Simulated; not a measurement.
Structure: an ordered 4-atom cell of Ba2SeO on the rocksalt lattice (R-3m), at its r2SCAN minimum. It is trigonal, R-3m (No. 166); conventional cell a = 4.271 Å, c = 21.310 Å, 28.05 Å³ an atom. O has 6 Ba at 2.88 Å; Se has 6 Ba at 3.22 Å; Ba has 3 O at 2.88 Å and 3 Se at 3.22 Å.

```yaml
crystal:
  lattice:
    - [2.13528, 1.23281, 7.10328]
    - [-2.13528, 1.23281, 7.10328]
    - [0.00000, -2.46561, 7.10328]
  atoms:
    - { symbol: O, position: [0.00000, 0.00000, 0.00000] }
    - { symbol: Se, position: [0.50000, 0.50000, 0.50000] }
    - { symbol: Ba, position: [0.26373, 0.26373, 0.26373] }
    - { symbol: Ba, position: [0.73627, 0.73627, 0.73627] }
```

The questions ask for values computed with an electronic-structure code on this geometry. Simulation only: non-magnetic, and no claim that this is the phase found in nature.

Task: What gap does PBE give, and where are the band edges?

Result: With PBE the valence top lies at Γ and the conduction bottom at F, 1.76 eV higher; the smallest vertical gap, at F, is 1.99 eV.

Task: Estimate the gap with PBE+SOC on 8×8×8.

Result: With PBE+SOC the valence top lies at Γ and the conduction bottom at F, 1.64 eV higher; the smallest vertical gap, at F, is 1.95 eV. The gap differs by -0.12 eV from PBE's.

Task: How does the gap change from PBE to r2SCAN (8×8×8)?

Result: With r2SCAN the valence top lies at Γ and the conduction bottom at F, 2.10 eV higher; the smallest vertical gap, at F, is 2.34 eV. The gap differs by +0.34 eV from PBE's.

Task: What does G0W0@PBE with 334 empty bands, a screening cutoff of 120 eV and a 4×4×4 mesh give?

Result: 2.87 eV (the shift on the mesh added to PBE's least gap). G0W0 moves the gap on the mesh from 1.75 eV (PBE) to 2.86 eV (Γ to F). Renormalisation factors Z lie between 0.70 and 0.81. G0W0 here is at a finite number of bands, screening cutoff and k mesh, not at the basis limit.

Only the levels marked +SOC include spin-orbit coupling.

Run times: 6 timed runs behind this (inputs of 4 atoms) took 27 s to 11 min of wall time each (median 88 s), on 2 threads (processor not recorded). For example: PBE band structure, 27 s; r2SCAN single point, 42 s; PBE relaxation, 85 s; r2SCAN relaxation, 1.9 min. Each time covers all that its run computed. The program was a development build.
